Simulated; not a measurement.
Ba₂CoSi₂O₇ — contact hyperfine fields

Cell: an entry of the Crystallography Open Database (COD), ions relaxed with PBE at fixed cell.

```
Ba Co Si O
1.0
     8.17090    0.00000    0.00000
     0.00000    8.17090    0.00000
     0.00000    0.00000    5.33740
Ba Co Si O
4 2 4 14
Direct
  0.33515 0.16485 0.00898
  0.16485 0.66485 0.99102
  0.66485 0.83515 0.00898
  0.83515 0.33515 0.99102
  0.00000 0.00000 0.50000
  0.50000 0.50000 0.50000
  0.63769 0.13769 0.54089
  0.13769 0.36231 0.45911
  0.36231 0.86231 0.54089
  0.86231 0.63769 0.45911
  0.50000 0.00000 0.63870
  0.00000 0.50000 0.36130
  0.80626 0.07788 0.68224
  0.07788 0.19374 0.31776
  0.19374 0.92212 0.68224
  0.92212 0.80626 0.31776
  0.30626 0.42212 0.31776
  0.57788 0.30626 0.68224
  0.69374 0.57788 0.31776
  0.42212 0.69374 0.68224
  0.64032 0.14032 0.23975
  0.14032 0.35968 0.76025
  0.35968 0.85968 0.23975
  0.85968 0.64032 0.76025
```

Atom numbers follow the list; atoms alike are taken as one site, whose name carries the number of the first.

Level of theory: DFT, PBE, plane waves and PAW, scalar-relativistic, collinear spin, 420 eV cutoff, Γ-centred 3×3×4 k-points, Fermi–Dirac smearing 0.02 eV. Start moments as typed (μB): 0 0 0 0 3 -3 0 0 0 0 0 0 0 0 0 0 0 0 0 0 0 0 0 0 by atom.

B_c = (2μ₀/3)μB(ρ↑ − ρ↓), with the spin density averaged over the Thomson radius around the nucleus, 7.77 T per e/Å³, positive along the up direction of the run. The valence column is what the valence and semicore waves of the PAW files give as listed; the rest comes from solving these waves and the inner shells again in each spin's potential.

Task: Give the site moments and the Fermi-contact fields.

Result: The cell's net moment is 0.00 μB. One atom of each set is listed; on Co and O13 some atoms of the set carry the same values with the opposite sign.

```
site  atom  m (μB)  B_c (T)  valence column (T)  rest (T)
  Ba     1    0.00      0.0                 0.0       0.0
  Co     5    2.36    -21.8                28.3     -50.1
  Si     7    0.00      0.0                 0.0       0.0
 O11    11    0.00      0.0                 0.0       0.0
 O13    13    0.05      3.3                 4.0      -0.6
 O21    21    0.00      0.0                 0.0       0.0
```

On Co the field amounts to -9.2 T per μB of the site's moment: core polarisation sets it against the moment.

At this cell the PBE pressure is 5 GPa, with principal stresses up to 5 GPa in size, so it isn't the equilibrium cell of PBE. The magnetic order is the one that the run reached from its start moments, not necessarily the measured one. Semilocal functionals underestimate core polarisation, so for a given moment the contact field on a magnetic ion comes out too small, by up to a factor of two. Orbital and dipolar fields are left out; they are small for half-filled shells and for d³ or d⁸ ions in regular octahedra, but can rival the contact field on other open-shell ions. The positions come from a relaxation that may have had another order of the moments. The zeros on Ba, Si, O11 and O21 can come from up and down neighbours that cancel in this order.

Timing: the run behind this (24 atoms in its input) took 51 s of wall time on 4 threads of Arm Neoverse V2. Command: `dft run input.yaml --threads 4 --pin off --max-ram 8192MiB --backend cpu --events-out ev --progress --plain --runs-dir out`. The host was shared, and the program was a development build.
